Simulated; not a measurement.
Free-standing sheet of Sc2NF2 (a trial structure of the M2XT2 hcp type), relaxed with PBE+D3(BJ):

```xyz
5
Lattice="3.1098 0.0000 0.0000 -1.5549 2.6932 0.0000 0.0000 0.0000 34.0000" Properties=species:S:1:pos:R:3 pbc="T T F"
Sc    0.0000    1.7955   18.2744
Sc    1.5549    0.8977   15.7256
N     0.0000    0.0000   17.0000
F     0.0000    0.0000   19.5636
F     0.0000    0.0000   14.4364
```

The calculation used an electronic-structure code, DFT PBE+D3(BJ), scalar-relativistic, plane waves, PAW. Plane waves to 420 eV, a k mesh through Γ of 15×15×1 on the computed 5-atom cell and Gaussian smearing (0.10 eV); no spin polarisation. No periodic images along c.

| Item | Value |
| --- | --- |
| Band gap on the sampled k points | none (metal) |
| Work function | 5.06 eV |

(1) What does HSE06+D3(BJ) give at the same atoms (9×9×1 mesh, 420 eV)?

(2) What does r2SCAN give at the same atoms (15×15×1 mesh, 500 eV)?

(3) What does PBE+D3(BJ) with spin-orbit coupling give at the same atoms (15×15×1 mesh, 420 eV)?

Spin polarisation was left out, and a magnetic state may lie lower.

Answers

(1) Band gap on the sampled k points none (metal); work function 4.92 eV.

(2) Band gap on the sampled k points none (metal); work function 5.00 eV.

(3) Band gap on the sampled k points none (metal or semimetal); work function 5.06 eV.

Wall time of the runs with 5 atoms in the input: r2SCAN single point, 78 s on one thread; PBE+D3(BJ) single point, 2.4 min on one thread; PBE+D3(BJ) single point with spin-orbit coupling, 2.8 min on one thread; HSE06+D3(BJ) single point, 5.8 min on 2 threads. The processor wasn't recorded. Each time covers all that its run computed. The program was a development build.
